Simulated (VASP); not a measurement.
VASP inputs for AlAs (wurtzite)

INCAR

```
PREC = Accurate
LELF = .TRUE.
LASPH = .TRUE.
LREAL = .FALSE.
SIGMA = 0.01
NELM = 120
LWAVE = .FALSE.
ISMEAR = 0
GGA = CA
NBANDS = 16
IBRION = -1
ENCUT = 520
LCHARG = .TRUE.
EDIFF = 1E-7
NSW = 0
ISIF = 2
```

KPOINTS

```
KPOINTS created by Atomic Simulation Environment
0
Gamma
12 12 4
0 0 0
```

KPOINTS_OPT

```
special points
7
Reciprocal
0.0000000000 0.0000000000 0.0000000000 1
0.5000000000 0.0000000000 0.0000000000 1
0.3333333333 0.3333333333 0.0000000000 1
0.0000000000 0.0000000000 0.5000000000 1
0.5000000000 0.0000000000 0.5000000000 1
0.3333333333 0.3333333333 0.5000000000 1
0.5000000000 0.0000000000 0.3500000000 1
```

POSCAR

```
Al As
 1.0000000000000000
     4.0069800176158079    0.0000000000000000    0.0000000000000000
    -2.0034900088079040    3.4701464877119075    0.0000000000000000
     0.0000000000000000    0.0000000000000000    6.5841379436079341
 Al  As
   2   2
Cartesian
  0.0000000000000000  2.3134309918079383  0.0016803791677611
  2.0034900088079040  1.1567154959039692  3.2937493509717277
  0.0000000000000000  2.3134309918079383  2.4673713496852137
  2.0034900088079040  1.1567154959039692  5.7594403214891798
```

VASP ran with the recommended LDA PAW datasets (16 valence electrons in the cell).

**Question.** What does this run give?

**Answer.** gap between bands v and c 1.60 eV; least direct gap 1.66 eV; pressure -1.6 GPa.

Band v is the last that the valence electrons fill when counted band by band, and c is the next. Levels in eV from the top of v:

```json
{"point": "Γ", "v−1": "0.00", "v": "0.00", "c": "1.66", "c+1": "1.82"}
{"point": "M", "v−1": "-2.08", "v": "-0.91", "c": "1.65", "c+1": "2.94"}
{"point": "K", "v−1": "-2.64", "v": "-2.47", "c": "2.09", "c+1": "5.74"}
{"point": "A", "v−1": "-0.54", "v": "-0.54", "c": "2.42", "c+1": "2.42"}
{"point": "L", "v−1": "-1.69", "v": "-1.69", "c": "1.83", "c+1": "1.83"}
{"point": "H", "v−1": "-1.31", "v": "-1.31", "c": "2.62", "c+1": "2.62"}
```

The LDA single point behind this (4 atoms in its input) needed 2 min of wall time on one MPI rank of Intel Xeon Platinum 8488C. The command was `mpirun -np 1 vasp_std`. The host was shared with other jobs.
